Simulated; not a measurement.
## N started on an O site in cubic perovskite BaZrO3, 40 atoms, charge −1

These are results of DFT, PBEsol, PAW, plane waves, not measurements.

Command:

```sh
dft run in.yaml --threads 8 --pin off --max-ram 17100MiB --runs-dir r --events-out ev --progress --plain
```

The input less its lattice and atoms:

```yaml
crystal:
  symmetry: { detect: false }
kpoints:
  mp_grid: { grid: [1, 1, 1], shift: [0.25, 0.25, 0.25] }
hamiltonian:
  xc: pbesol
total_charge: -1
scf:
  occupations: { method: fermi_dirac, width: 0.01 }
relax:
  f_tol: 0.03
  max_steps: 80
  escape_saddle: false
  adjacent_minimum: "off"
output:
  forces: true
  eigenvalues: true
  populations: true
  charged_corrections: { epsilon: 40 }
  write_density: true
  write_potential: true
  elf: true
  volumetric_format: npy
```

Start:

```xyz
40
Lattice="8.3620 0.0000 0.0000 0.0000 8.3620 0.0000 0.0000 0.0000 8.3620" Properties=species:S:1:pos:R:3 pbc="T T T"
Ba    0.0062    0.0096    0.0285
Ba    8.3294    0.0013    4.1481
Ba    8.3518    4.1546    8.3562
Ba    8.3485    4.1901    4.1939
Ba    4.1881    0.0100    8.3495
Ba    4.1904    8.3539    4.2296
Ba    4.1714    4.1471    8.3412
Ba    4.1795    4.2209    4.1722
Zr    2.0912    2.1199    2.0947
Zr    2.0990    2.1009    6.2494
Zr    2.0903    6.2353    2.0722
Zr    2.1434    6.2707    6.2659
Zr    6.2646    2.1005    2.0669
Zr    6.2558    2.0834    6.2667
Zr    6.2462    6.2570    2.0964
Zr    6.2566    6.2653    6.2699
O     2.0880    2.0720    8.3422
O     2.0774    6.2987    0.0080
O     2.1251    6.2645    4.1948
O     6.2368    2.0701    0.0160
O     6.3183    2.1012    4.1494
O     6.2676    6.2720    0.0331
O     6.2333    6.2777    4.1882
O     8.3323    2.0877    2.0765
O     0.0219    2.0721    6.2716
O     8.3428    6.2254    2.1144
O     0.0080    6.2932    6.3346
O     4.1989    2.0832    2.0826
O     4.1752    2.0974    6.2809
O     4.1657    6.2710    2.0714
O     4.1622    6.2742    6.3161
O     2.0983    0.0047    2.0613
O     2.0695    0.0417    6.2447
O     2.0769    4.1600    2.0947
O     2.0611    4.1860    6.2980
O     6.2831    0.0250    2.1057
O     6.2914    8.3563    6.2537
O     6.2701    4.1460    2.0694
O     6.2690    4.1594    6.2687
N     2.0500    2.1453    4.1284
```

Steps:

```tsv
step	energy less the first (eV)	largest force component (eV/Å)
start	0.000	1.659
1	-0.290	0.960
2	-0.599	0.308
3	-0.683	0.181
4	-0.701	0.026
5	-0.701	0.026
6	-0.703	0.048
7	-0.703	0.080
8	-0.703	0.070
9	-0.706	0.007
10	-0.706	0.006
```

A structure on the way, about -0.70 eV from the start:

```
Ba Zr O N
1.0
     8.36196    0.00000    0.00000
     0.00000    8.36196    0.00000
     0.00000    0.00000    8.36196
Ba Zr O N
8 8 23 1
Direct
  0.00337 0.00264 0.00098
  0.00210 0.00312 0.49979
  0.00241 0.49790 0.99944
  0.00158 0.49786 0.50022
  0.49531 0.00428 0.00006
  0.49641 0.00350 0.50035
  0.49515 0.49541 0.99938
  0.49659 0.49710 0.49930
  0.24883 0.25018 0.25566
  0.24889 0.25023 0.74436
  0.24952 0.74982 0.24920
  0.24952 0.74993 0.75060
  0.74994 0.25004 0.24927
  0.74996 0.25011 0.75066
  0.74929 0.75009 0.25006
  0.74930 0.75016 0.74987
  0.27227 0.24280 0.99986
  0.22861 0.75646 0.99983
  0.27064 0.74306 0.49983
  0.72738 0.25658 0.99983
  0.77116 0.24373 0.49994
  0.77121 0.74361 0.99992
  0.72746 0.75640 0.49989
  0.99733 0.26135 0.22399
  0.99751 0.23766 0.77649
  0.99944 0.73775 0.27051
  0.99955 0.76240 0.72911
  0.50199 0.23695 0.26721
  0.50206 0.26313 0.73248
  0.49968 0.76214 0.22932
  0.49982 0.73703 0.77039
  0.23679 0.99754 0.25169
  0.26366 0.99772 0.74809
  0.26247 0.50184 0.23755
  0.23700 0.50210 0.76163
  0.76256 0.99983 0.24376
  0.73626 0.99994 0.75566
  0.73694 0.50006 0.25694
  0.76298 0.50021 0.74289
  0.22722 0.25616 0.49994
```

End:

```xyz
40
Lattice="8.3620 0.0000 0.0000 0.0000 8.3620 0.0000 0.0000 0.0000 8.3620" Properties=species:S:1:pos:R:3 pbc="T T T"
Ba    0.0259    0.0201    0.0087
Ba    0.0180    0.0255    4.1785
Ba    0.0163    4.1650    8.3561
Ba    0.0163    4.1598    4.1827
Ba    4.1425    0.0379    0.0002
Ba    4.1494    0.0265    4.1840
Ba    4.1439    4.1404    8.3552
Ba    4.1484    4.1565    4.1748
Zr    2.0816    2.0916    2.1345
Zr    2.0814    2.0917    6.2261
Zr    2.0861    6.2702    2.0831
Zr    2.0863    6.2705    6.2765
Zr    6.2698    2.0904    2.0838
Zr    6.2697    2.0907    6.2766
Zr    6.2649    6.2717    2.0906
Zr    6.2652    6.2720    6.2694
O     2.2406    2.0357    8.3613
O     1.9518    6.3229    8.3607
O     2.2151    6.2189    4.1797
O     6.1274    2.1415    8.3610
O     6.4092    2.0422    4.1806
O     6.4028    6.2216    8.3612
O     6.1324    6.3210    4.1800
O     8.3399    2.2506    1.9167
O     8.3408    1.9266    6.4500
O     8.3566    6.1047    2.2144
O     8.3571    6.4365    6.1451
O     4.1981    1.9155    2.1866
O     4.1987    2.2619    6.1736
O     4.1779    6.4421    1.9671
O     4.1782    6.0990    6.3940
O     1.9145    8.3415    2.0999
O     2.2636    8.3426    6.2604
O     2.2576    4.1985    1.9961
O     1.9197    4.1994    6.3604
O     6.4421    8.3604    2.0431
O     6.0947    8.3611    6.3149
O     6.0980    4.1811    2.1399
O     6.4409    4.1824    6.2219
N     1.9498    2.1408    4.1803
```

The calculation finished and met its thresholds.

Time: 50 s of wall time on 8 threads of a Neoverse-V2 processor, on a host shared with other runs; peak host memory 1.1 GiB.

Q: How much energy did the relaxation gain, and which atom moved most?

A: 0.71 eV in 10 steps, from a start with small random displacements (the gain also holds any tilting of the ideal host); atom 27 (O) moved 0.24 Å, the median atom 0.12 Å (drift of the whole cell removed).

The one k point has no symmetry partners, which can distort the end along one axis.
